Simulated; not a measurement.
## Defects and dopants in LuSi2

Calculated with a plane-wave PAW code (scalar-relativistic, PAW set soft_2), not measured. The host crystal, relaxed (Kohn–Sham gap 0.00 eV):

```
Lu Si
1.0
     4.05801    0.00000    0.00000
    -2.02900    3.51434    0.00000
     0.00000    0.00000    3.68816
Lu Si
1 2
Direct
  0.00000 0.00000 0.00000
  0.33333 0.66667 0.50000
  0.66667 0.33333 0.50000
```

Atoms are relaxed in small periodic supercells at the host's cell. Formation energies are those of the neutral defect, with atoms from and to the elements' standard states and no corrections; they are left out where an element with a U changes, an open 4f shell is known to end too high at times, atoms moved far or the cell holds a carrier in a band. Distances are those to the atoms of the nearest element, out to 1.25 times the shortest (mean and range); atoms of other elements can lie among them. They are left out where the atom moved off its site or the cell is too small to hold the shell. Moments under 0.05 μB aren't shown.

```
         defect  method  host atoms  formation energy (eV)  nearest element, host → defect (Å)  notes
 O interstitial  PBEsol          24                  -2.91                                   –      b
Si interstitial  PBEsol          24                      –                                   –    a b
     Si vacancy  PBEsol          24                      ?                                   ?      –
```

Notes: a, most atoms moved far, the host may distort by itself; b, one start site alone, and another structure may lie lower.

Task: Fill in the withheld row.

Result: formation energy (eV): -0.87; nearest element, host → defect (Å): 3 Si: 2.34 → 2.11.

Caveats: one start alone; small cells.

Wall times, where recorded: PBEsol cell relaxation (6 runs, 3 atoms), 2.9 to 3.7 s each; PBEsol single point (3 runs, 24 atoms), 5.1 to 7.3 s each; PBEsol relaxation (3 runs, 23 to 25 atoms), 93 s to 7.8 min each. They ran on 8 threads of various Arm Neoverse and Intel Xeon processors. Launch command: `dft run input.yaml --threads 8 --pin off --max-ram 14336MiB --backend cpu --events-out ev --progress --plain --runs-dir out`. Each time covers all that its run computed. The machines were shared, and the program was a development build.
